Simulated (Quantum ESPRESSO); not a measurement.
# Si/GaP(110) interfaces: a series in the in-plane cubic lattice constant, part 3 of 10

Wanted: a table for Si/GaP(110) interfaces against the in-plane cubic lattice constant, and what can be fitted to it.

Quantum ESPRESSO 7.5; plane-wave DFT, PBE, GBRV ultrasoft pseudopotentials.

So far. Step 2 (Variable-cell relaxation, 5.43 Å):  The last row is no step: it is a fresh SCF in the final cell with a new plane-wave basis, +0 meV from the row before.

### Step 5. Variable-cell relaxation, 5.43 Å

System of this step: GaP, held at a = 5.43 Å in the (110) plane. It takes space group Imm2 (No. 44, orthorhombic). The conventional cell has a = 3.840 Å, b = 3.938 Å, c = 5.430 Å, α = 90.00°, β = 90.00°, γ = 90.00°. Nearest to Ga lie 4 P at 2.35 to 2.39 Å. Nearest to P lie 4 Ga at 2.35 to 2.39 Å. Farther neighbours are not listed.

File m0.relax.in:

```
&control
  prefix = 'm0.relax'
  outdir = './out'
  pseudo_dir = './pseudo'
  nstep = 70
  forc_conv_thr = 0.0004
  calculation = 'vc-relax'
/
&system
  ibrav = 0
  nat = 4
  ntyp = 2
  ecutwfc = 48
  ecutrho = 240
  occupations = 'smearing'
  smearing = 'fd'
  degauss = 0.002
/
&electrons
  conv_thr = 1e-09
  mixing_beta = 0.4
  electron_maxstep = 120
/
&ions
/
&cell
  cell_dofree = 'z'
  press_conv_thr = 0.4
/
ATOMIC_SPECIES
  Ga  69.7230  ga_pbe_v1.4.uspp.F.UPF
  P   30.9738  p_pbe_v1.5.uspp.F.UPF
CELL_PARAMETERS angstrom
  5.43000000000000 0.00000000000000 0.00000000000000
  0.00000000000000 3.83958982184295 0.00000000000000
  0.00000000000000 0.00000000000000 3.93788332128213
ATOMIC_POSITIONS crystal
  Ga  0.000000000000 0.000000000000 0.000000000000
  P   0.250000000000 0.500000000000 0.000000000000
  Ga  0.500000000000 0.500000000000 0.500000000000
  P   0.750000000000 0.000000000000 0.500000000000
K_POINTS automatic
  3 4 4 0 0 0
```

Started as:

```sh
> OMP_NUM_THREADS=1 mpirun -n 4 pw.x -nk 2 -in m0.relax.in > m0.relax.out
```

The program printed:

```text
[banner, memory and clock lines left out]
Program PWSCF v.7.5 starts

          URL

     Found identity + ( -0.5000 -0.5000 -0.5000) symmetry
     This is a supercell, fractional translations are disabled
     Message from routine setup:
     using ibrav=0 with symmetry is DISCOURAGED, use correct ibrav instead

     bravais-lattice index     =            0
     lattice parameter (alat)  =      10.2612  a.u.
     unit-cell volume          =     554.0438 (a.u.)^3
     number of atoms/cell      =            4
     number of atomic types    =            2
     number of electrons       =        48.00
     number of Kohn-Sham states=           29
     kinetic-energy cutoff     =      48.0000  Ry
     charge density cutoff     =     240.0000  Ry
     scf convergence threshold =      1.0E-09
     mixing beta               =       0.4000
     number of iterations used =            8  plain     mixing
     energy convergence thresh.=      1.0E-04
     force convergence thresh. =      4.0E-04
     press convergence thresh. =      4.0E-01
     Exchange-correlation=  SLA  PW   PBX  PBC
                           (   1   4   3   4   0   0   0)
     nstep                     =           70

     celldm(1)=  10.261213  celldm(2)=   0.000000  celldm(3)=   0.000000
     celldm(4)=   0.000000  celldm(5)=   0.000000  celldm(6)=   0.000000

     crystal axes: (cart. coord. in units of alat)
               a(1) = (   1.000000   0.000000   0.000000 )
               a(2) = (   0.000000   0.707107   0.000000 )
               a(3) = (   0.000000   0.000000   0.725209 )

     reciprocal axes: (cart. coord. in units 2 pi/alat)
               b(1) = (  1.000000  0.000000  0.000000 )
               b(2) = (  0.000000  1.414214  0.000000 )
               b(3) = (  0.000000  0.000000  1.378913 )

     PseudoPot. # 1 for Ga read from file:
     ./pseudo/ga_pbe_v1.4.uspp.F.UPF
     Pseudo is Ultrasoft + core correction, Zval = 19.0
     Generated by new atomic code, or converted to UPF format
     Using radial grid of  871 points,  6 beta functions with:
                l(1) =   0
                l(2) =   0
                l(3) =   1
                l(4) =   1
                l(5) =   2
                l(6) =   2
     Q(r) pseudized with  8 coefficients,  rinner =    1.250   1.250   1.250
                                                       1.250   1.250

     PseudoPot. # 2 for P  read from file:
     ./pseudo/p_pbe_v1.5.uspp.F.UPF
     Pseudo is Ultrasoft + core correction, Zval =  5.0
     Generated by new atomic code, or converted to UPF format
     Using radial grid of  903 points,  6 beta functions with:
                l(1) =   0
                l(2) =   0
                l(3) =   1
                l(4) =   1
                l(5) =   2
                l(6) =   2
     Q(r) pseudized with  8 coefficients,  rinner =    1.300   1.300   1.300
                                                       1.300   1.300

     atomic species   valence    mass     pseudopotential
     Ga               19.00    69.72300     Ga( 1.00)
     P                 5.00    30.97380     P ( 1.00)

      4 Sym. Ops. (no inversion) found

   Cartesian axes

     site n.     atom                  positions (alat units)
         1        Ga     tau(   1) = (   0.0000000   0.0000000   0.0000000  )
         2        P      tau(   2) = (   0.2500000   0.3535534   0.0000000  )
         3        Ga     tau(   3) = (   0.5000000   0.3535534   0.3626044  )
         4        P      tau(   4) = (   0.7500000   0.0000000   0.3626044  )

     number of k points=    18  Fermi-Dirac smearing, width (Ry)=  0.0020
                       cart. coord. in units 2pi/alat
        k(    1) = (   0.0000000   0.0000000   0.0000000), wk =   0.0416667
        k(    2) = (   0.0000000   0.0000000   0.3447283), wk =   0.0833333
        k(    3) = (   0.0000000   0.0000000  -0.6894567), wk =   0.0416667
        k(    4) = (   0.0000000   0.3535534   0.0000000), wk =   0.0833333
        k(    5) = (   0.0000000   0.3535534   0.3447283), wk =   0.1666667
        k(    6) = (   0.0000000   0.3535534  -0.6894567), wk =   0.0833333
        k(    7) = (   0.0000000  -0.7071068   0.0000000), wk =   0.0416667
        k(    8) = (   0.0000000  -0.7071068   0.3447283), wk =   0.0833333
        k(    9) = (   0.0000000  -0.7071068  -0.6894567), wk =   0.0416667
        k(   10) = (   0.3333333   0.0000000   0.0000000), wk =   0.0833333
        k(   11) = (   0.3333333   0.0000000   0.3447283), wk =   0.1666667
        k(   12) = (   0.3333333   0.0000000  -0.6894567), wk =   0.0833333
        k(   13) = (   0.3333333   0.3535534   0.0000000), wk =   0.1666667
        k(   14) = (   0.3333333   0.3535534   0.3447283), wk =   0.3333333
        k(   15) = (   0.3333333   0.3535534  -0.6894567), wk =   0.1666667
        k(   16) = (   0.3333333  -0.7071068   0.0000000), wk =   0.0833333
        k(   17) = (   0.3333333  -0.7071068   0.3447283), wk =   0.1666667
        k(   18) = (   0.3333333  -0.7071068  -0.6894567), wk =   0.0833333

     Dense  grid:    34745 G-vectors     FFT dimensions: (  54,  36,  40)

     Smooth grid:    24845 G-vectors     FFT dimensions: (  45,  36,  36)

     Initial potential from superposition of free atoms

     starting charge      45.9997, renormalised to      48.0000
     Starting wfcs are   32 randomized atomic wfcs

     per-process dynamical memory:    46.0 Mb

     Self-consistent Calculation

     iteration #  1     ecut=    48.00 Ry     beta= 0.40
     Davidson diagonalization with overlap
     ethr =  1.00E-02,  avg # of iterations =  3.7

     total energy              =    -856.05895133 Ry
     estimated scf accuracy    <      14.20348653 Ry

     iteration #  2     ecut=    48.00 Ry     beta= 0.40
     Davidson diagonalization with overlap
     ethr =  1.00E-02,  avg # of iterations =  3.0

     total energy              =    -861.72124062 Ry
     estimated scf accuracy    <       1.83076650 Ry

     iteration #  3     ecut=    48.00 Ry     beta= 0.40
     Davidson diagonalization with overlap
     ethr =  3.81E-03,  avg # of iterations =  2.0

     total energy              =    -861.78232974 Ry
     estimated scf accuracy    <       0.20589996 Ry

     iteration #  4     ecut=    48.00 Ry     beta= 0.40
     Davidson diagonalization with overlap
     ethr =  4.29E-04,  avg # of iterations =  2.0

     total energy              =    -861.83855091 Ry
     estimated scf accuracy    <       0.00451371 Ry

     iteration #  5     ecut=    48.00 Ry     beta= 0.40
     Davidson diagonalization with overlap
     ethr =  9.40E-06,  avg # of iterations =  6.1

[...]
iteration # 12     ecut=    48.00 Ry     beta= 0.40
     Davidson diagonalization with overlap
     ethr =  1.86E-12,  avg # of iterations =  3.4

     total energy              =    -861.83947326 Ry
     estimated scf accuracy    <          2.4E-10 Ry

     iteration # 13     ecut=    48.00 Ry     beta= 0.40
     Davidson diagonalization with overlap
     ethr =  5.00E-13,  avg # of iterations =  2.6

     End of self-consistent calculation

          k = 0.0000 0.0000 0.0000 (  3075 PWs)   bands (ev):

   -86.4414 -86.4407 -86.4347 -86.4346 -86.4338 -86.4334  -6.9963  -6.8844
    -6.8828  -6.8783  -6.8238  -6.8220  -6.8162  -6.7878  -6.7823  -6.7602
    -4.8225  -1.8642   0.9289   4.7695   5.0304   7.4953   7.6256   7.6579
     9.0945   9.3055   9.4784  11.3627  11.4857

          k = 0.0000 0.0000 0.3458 (  3084 PWs)   bands (ev):

   -86.4413 -86.4410 -86.4348 -86.4347 -86.4337 -86.4335  -6.9804  -6.9131
    -6.8749  -6.8658  -6.8352  -6.8307  -6.8077  -6.7858  -6.7842  -6.7689
    -4.3163  -1.9527   1.1160   3.6794   4.7787   5.4398   6.2584   7.3730
     9.8920  10.7039  11.9906  12.0387  12.0889

          k = 0.0000 0.0000-0.6916 (  3108 PWs)   bands (ev):

   -86.4413 -86.4413 -86.4348 -86.4348 -86.4337 -86.4337  -6.9538  -6.9538
    -6.8524  -6.8524  -6.8519  -6.8519  -6.7880  -6.7880  -6.7817  -6.7817
    -3.0194  -3.0194   2.2278   2.2278   4.2639   4.2639   6.4502   6.4502
    10.8255  10.8255  13.3428  13.3428  13.4865

          k = 0.0000 0.3536 0.0000 (  3094 PWs)   bands (ev):

   -86.4413 -86.4410 -86.4347 -86.4346 -86.4338 -86.4338  -6.9819  -6.9181
    -6.8725  -6.8642  -6.8398  -6.8254  -6.8064  -6.7854  -6.7847  -6.7701
    -4.2874  -1.8819   1.1227   3.7558   4.8807   5.2055   6.3406   7.2241
     9.5614  10.3789  11.8755  11.8790  12.5341

          k = 0.0000 0.3536 0.3458 (  3104 PWs)   bands (ev):

   -86.4413 -86.4410 -86.4348 -86.4347 -86.4338 -86.4337  -6.9786  -6.9494
    -6.8518  -6.8481  -6.8441  -6.8242  -6.8017  -6.7993  -6.7757  -6.7744
    -3.8022  -1.8018   1.0933   3.9049   4.0656   4.2321   5.9423   5.9680
     9.8130  11.2805  12.1633  12.4267  13.5601

          k = 0.0000 0.3536-0.6916 (  3120 PWs)   bands (ev):

   -86.4413 -86.4413 -86.4349 -86.4349 -86.4338 -86.4338  -6.9770  -6.9770
    -6.8379  -6.8379  -6.8308  -6.8308  -6.8047  -6.8047  -6.7722  -6.7722
    -2.5802  -2.5802   1.8108   1.8108   4.5996   4.5996   5.1470   5.1470
    10.4714  10.4714  11.1340  11.1340  14.2372

          k = 0.0000-0.7071 0.0000 (  3100 PWs)   bands (ev):

   -86.4412 -86.4412 -86.4347 -86.4347 -86.4338 -86.4338  -6.9601  -6.9601
    -6.8523  -6.8523  -6.8484  -6.8484  -6.7846  -6.7846  -6.7842  -6.7842
    -2.9238  -2.9238   2.2376   2.2376   4.3029   4.3029   6.2763   6.2763
    10.5341  10.5341  13.2355  13.2355  13.3505

          k = 0.0000-0.7071 0.3458 (  3114 PWs)   bands (ev):

   -86.4413 -86.4413 -86.4347 -86.4347 -86.4338 -86.4338  -6.9799  -6.9799
    -6.8372  -6.8372  -6.8304  -6.8304  -6.8046  -6.8046  -6.7711  -6.7711
    -2.5178  -2.5178   1.7732   1.7732   4.6125   4.6125   5.1381   5.1381
    10.4232  10.4232  11.0063  11.0063  13.8111

          k = 0.0000-0.7071-0.6916 (  3120 PWs)   bands (ev):

   -86.4413 -86.4412 -86.4348 -86.4348 -86.4339 -86.4339  -6.9986  -6.9986
    -6.8186  -6.8186  -6.8182  -6.8182  -6.8161  -6.8161  -6.7654  -6.7654
    -1.9110  -1.9110   0.8610   0.8610   4.9662   4.9662   4.9794   4.9794
     9.2923   9.2923   9.4577   9.4577  18.0057

          k = 0.3333 0.0000 0.0000 (  3104 PWs)   bands (ev):

   -86.4414 -86.4412 -86.4348 -86.4347 -86.4337 -86.4336  -6.9724  -6.9151
    -6.8694  -6.8668  -6.8382  -6.8336  -6.8137  -6.7954  -6.7768  -6.7657
    -4.3470  -3.0560   2.6241   5.2342   5.3611   5.4853   6.4738   6.6889
     9.2794  10.3047  10.5090  11.3631  12.9142

          k = 0.3333 0.0000 0.3458 (  3092 PWs)   bands (ev):

   -86.4412 -86.4411 -86.4348 -86.4347 -86.4337 -86.4336  -6.9650  -6.9303
    -6.8669  -6.8644  -6.8468  -6.8454  -6.8007  -6.7891  -6.7777  -6.7695
    -3.8843  -2.7785   1.7344   3.2150   4.8958   5.8244   6.7611   6.8780
     9.8452  10.3058  12.1383  12.2574  12.6334

          k = 0.3333 0.0000-0.6916 (  3078 PWs)   bands (ev):

   -86.4412 -86.4412 -86.4347 -86.4347 -86.4336 -86.4336  -6.9573  -6.9573
    -6.8586  -6.8586  -6.8556  -6.8556  -6.7839  -6.7839  -6.7757  -6.7757
    -2.8826  -2.8826   1.2303   1.2303   5.9377   5.9377   6.5144   6.5144
     9.8964   9.8964  12.2935  12.2936  12.5680

          k = 0.3333 0.3536 0.0000 (  3114 PWs)   bands (ev):

   -86.4413 -86.4411 -86.4347 -86.4347 -86.4339 -86.4338  -6.9674  -6.9346
    -6.8642  -6.8641  -6.8501  -6.8413  -6.7993  -6.7879  -6.7785  -6.7702
    -3.8533  -2.7351   1.8189   3.3363   4.8901   5.6003   6.5731   6.8283
     9.6828  10.0285  12.2565  12.4811  12.5306

          k = 0.3333 0.3536 0.3458 (  3093 PWs)   bands (ev):

   -86.4412 -86.4411 -86.4347 -86.4347 -86.4338 -86.4338  -6.9675  -6.9501
    -6.8572  -6.8507  -6.8502  -6.8375  -6.7946  -6.7916  -6.7787  -6.7774
    -3.4071  -2.4439   1.6305   2.8955   3.8369   4.8671   5.7873   6.4916
    10.8921  11.1604  12.0050  12.9482  12.9828

          k = 0.3333 0.3536-0.6916 (  3102 PWs)   bands (ev):

   -86.4412 -86.4412 -86.4348 -86.4348 -86.4338 -86.4338  -6.9701  -6.9701
    -6.8483  -6.8483  -6.8372  -6.8372  -6.7936  -6.7936  -6.7769  -6.7769
    -2.4614  -2.4614   1.3575   1.3575   4.4090   4.4090   5.7140   5.7140
    10.3502  10.3502  12.7737  12.7737  14.0361

          k = 0.3333-0.7071 0.0000 (  3092 PWs)   bands (ev):

   -86.4412 -86.4412 -86.4346 -86.4346 -86.4338 -86.4338  -6.9646  -6.9646
    -6.8556  -6.8556  -6.8550  -6.8550  -6.7805  -6.7805  -6.7771  -6.7771
    -2.7862  -2.7862   1.2684   1.2684   5.9137   5.9137   6.3410   6.3410
     9.6384   9.6384  12.2427  12.2427  12.3918

          k = 0.3333-0.7071 0.3458 (  3110 PWs)   bands (ev):

   -86.4412 -86.4412 -86.4348 -86.4347 -86.4339 -86.4339  -6.9738  -6.9738
    -6.8473  -6.8473  -6.8371  -6.8371  -6.7932  -6.7932  -6.7754  -6.7754
    -2.3993  -2.3993   1.3551   1.3551   4.3729   4.3729   5.6692   5.6692
    10.3093  10.3093  12.6417  12.6417  13.9678

          k = 0.3333-0.7071-0.6916 (  3120 PWs)   bands (ev):

   -86.4412 -86.4412 -86.4349 -86.4349 -86.4339 -86.4339  -6.9851  -6.9851
    -6.8374  -6.8374  -6.8216  -6.8216  -6.8024  -6.8024  -6.7744  -6.7744
    -1.8420  -1.8420   1.0121   1.0121   4.2757   4.2757   4.3797   4.3797
    11.1290  11.1290  11.2867  11.2867  15.2328

     the Fermi energy is     8.4349 ev

!    total energy              =    -861.83947326 Ry
     estimated scf accuracy    <          3.6E-12 Ry
     smearing contrib. (-TS)   =      -0.00000000 Ry
     internal energy E=F+TS    =    -861.83947326 Ry

     The total energy is F=E-TS. E is the sum of the following terms:
     one-electron contribution =    -795.23953959 Ry
     hartree contribution      =     414.26583274 Ry
     xc contribution           =    -108.99488433 Ry
     ewald contribution        =    -371.87088207 Ry

     convergence has been achieved in  13 iterations

     Forces acting on atoms (cartesian axes, Ry/au):

     atom    1 type  1   force =    -0.00010057    0.00000000    0.00000000
     atom    2 type  2   force =     0.00010039    0.00000000    0.00000000
     atom    3 type  1   force =    -0.00010029    0.00000000    0.00000000
     atom    4 type  2   force =     0.00010047    0.00000000    0.00000000

     Total force =     0.000201     Total SCF correction =     0.000005

     Computing stress (Cartesian axis) and pressure

          total   stress  (Ry/bohr**3)                   (kbar)     P=       14.33
   0.00008890   0.00000000   0.00000000           13.08        0.00        0.00
   0.00000000   0.00020319   0.00000000            0.00       29.89        0.00
   0.00000000   0.00000000   0.00000009            0.00        0.00        0.01

     XML data file, charge density, pseudopotentials, collected wavefunctions

                                        0.00s GPU  (    2330 calls)
```

It took 94 s on 4 MPI ranks of Arm Neoverse N1, shared host; peak memory 0.36 GiB; 6.3 min of CPU time.

Relaxation path:

```csv
step,energy less that of the first step (eV),largest force (eV/Å),volume (Å³)
1,0.0000,0.1864,82.10
2,-0.0028,0.1036,81.96
3,-0.0039,0.0002,81.82
4,-0.0040,0.0025,81.83
5,-0.0040,0.0026,81.85
6,-0.0036,0.0026,81.85
```

```csv
cell as run,before,after,change
a (Å),5.430,5.430,+0.0 %
b (Å),3.840,3.840,+0.0 %
c (Å),3.938,3.926,-0.3 %
volume (Å³/atom),20.53,20.46,-0.3 %
```

The relaxed structure:

```cif
data_structure
_symmetry_space_group_name_H-M 'P 1'
_symmetry_Int_Tables_number 1
_cell_length_a 5.4300
_cell_length_b 3.8396
_cell_length_c 3.9259
_cell_angle_alpha 90.000
_cell_angle_beta 90.000
_cell_angle_gamma 90.000
_cell_volume 81.85
loop_
_atom_site_label
_atom_site_type_symbol
_atom_site_fract_x
_atom_site_fract_y
_atom_site_fract_z
_atom_site_occupancy
Ga1 Ga 0.99845 0.00000 0.00000 1
P2 P 0.25155 0.50000 0.00000 1
Ga3 Ga 0.49845 0.50000 0.50000 1
P4 P 0.75155 0.00000 0.50000 1
```

 The last row is no step: it is a fresh SCF in the final cell with a new plane-wave basis, +0 meV from the row before.

Numbers from this step:

| Quantity | Value |
| --- | --- |
| free energy | -11725.9234 eV |
| Fermi energy | 8.435 eV |

(Continued in part 4 of 10.)

[Logs are printed without paths, hosts, clocks, repeated set-up lines and the standing remarks that a program may print on its own settings, such as how far it seeks lower states.]

[Hosts, paths, dates, database ids (printed as entryN), source tags and the programs' standing remarks are cut or masked in the printed files.]

[Maps of the electrostatic potential energy from the unnamed code leave out the sawtooth potential of an applied field or a dipole correction, so their vacuum need not be flat; planar profiles and work functions include it.]
